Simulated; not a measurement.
MgSe (NiAs type), relaxed with r2SCAN: 10 runs, each a construction of maximally localised Wannier functions. Space group P6_3/mmc (No. 194), hexagonal; conventional cell a = 3.846 Å, c = 6.416 Å, 20.55 Å³ an atom. Around Mg lie 6 Se at 2.74 Å; around Se lie 6 Mg at 2.74 Å. Computed, not measured; no magnetism was allowed, and whether the structure is a known phase isn't checked.

```xyz
4
Lattice="3.8460 0.0000 0.0000 -1.9230 3.3308 0.0000 0.0000 0.0000 6.4160" Properties=species:S:1:pos:R:3 pbc="T T T"
Mg    0.0000    0.0000    0.0000
Mg    0.0000    0.0000    3.2080
Se    0.0000    2.2205    1.6040
Se    1.9230    1.1103    4.8120
```

Windows count from the top of the filled bands; a dash means that no such window was set (without an outer window there is no disentanglement). Rows marked drawn have settings drawn at random (some not listed).

| functional | SCF mesh | trial orbitals | functions | mesh | window (eV) | frozen (eV) | settings | Ω total (Å²) | Ω invariant (Å²) | largest spread (Å²) | least projectability | interpolation miss of the model's filled bands (eV, to the nearest computed level) |
| --- | --- | --- | --- | --- | --- | --- | --- | --- | --- | --- | --- | --- |
| PBE | 6×6×4 | Se s, Se p | 8 | 6×6×2 | – | – | chosen | 13.45 | 11.30 | 1.86 | 0.90 | 0.226 |
| PBE | 6×6×4 | Se s, Se p | 8 | 12×12×4 | – | – | chosen | 14.52 | 12.44 | 1.97 | 0.90 | 0.034 |
| PBE | 6×6×4 | Se p | 6 | 6×6×4 | – | – | chosen | 14.38 | 14.16 | 2.47 | 0.84 | 0.048 |
| r2SCAN | 6×6×4 | Se s, Se p | 8 | 6×6×4 | – | – | chosen | 13.32 | 11.21 | 1.81 | 0.92 | 0.041 |
| r2SCAN | 6×6×4 | Se p | 6 | 6×6×4 | – | – | chosen | 13.71 | 13.55 | 2.34 | 0.85 | 0.040 |
| HSE06 | 6×6×4 | Se s, Se p | 8 | 6×6×4 | – | – | chosen | 13.46 | 11.35 | 1.84 | 0.92 | – |
| HSE06 | 6×6×4 | Se p | 6 | 6×6×4 | – | – | chosen | 13.89 | 13.71 | 2.38 | 0.85 | – |
| PBE | 6×6×4 | Se p (loose tolerance) | 6 | 6×6×4 | – | – | drawn | 14.38 | 14.16 | 2.47 | 0.84 | 0.055 |
| PBE | 6×6×4 | Se s, Se p (plain search) | 8 | 6×6×4 | – | – | drawn | 15.10 | 11.85 | 2.45 | 0.90 | 0.058 |

Question: Estimate from these rows what the further settings give.

| functional | SCF mesh | trial orbitals | functions | mesh | window (eV) | frozen (eV) | settings |
| --- | --- | --- | --- | --- | --- | --- | --- |
| PBE | 6×6×4 | Se s, Se p | 8 | 6×6×4 | – | – | chosen |

Answer:

| functional | SCF mesh | trial orbitals | functions | mesh | window (eV) | frozen (eV) | settings | Ω total (Å²) | Ω invariant (Å²) | largest spread (Å²) | least projectability | interpolation miss of the model's filled bands (eV, to the nearest computed level) |
| --- | --- | --- | --- | --- | --- | --- | --- | --- | --- | --- | --- | --- |
| PBE | 6×6×4 | Se s, Se p | 8 | 6×6×4 | – | – | chosen | 13.98 | 11.85 | 1.92 | 0.90 | 0.048 |

For Se s, Se p with PBE the spread goes 13.45 Å² (6×6×2), 13.98 Å² (6×6×4), 14.52 Å² (12×12×4): finite differences on a coarse mesh understate it.

The runs are scalar-relativistic, without spin-orbit coupling.

Time and hardware: 10 timed runs behind this (inputs of 4 atoms) took 3 s to 3.7 min of wall time each (median 4.9 s), on 4 threads of Arm Neoverse V1. Launch command: `dft run input.yaml --threads 4 --pin off --max-ram 3686MiB --backend cpu --events-out ev --progress --plain --runs-dir out`. The hosts were shared, so the times are rough. The program was a development build.
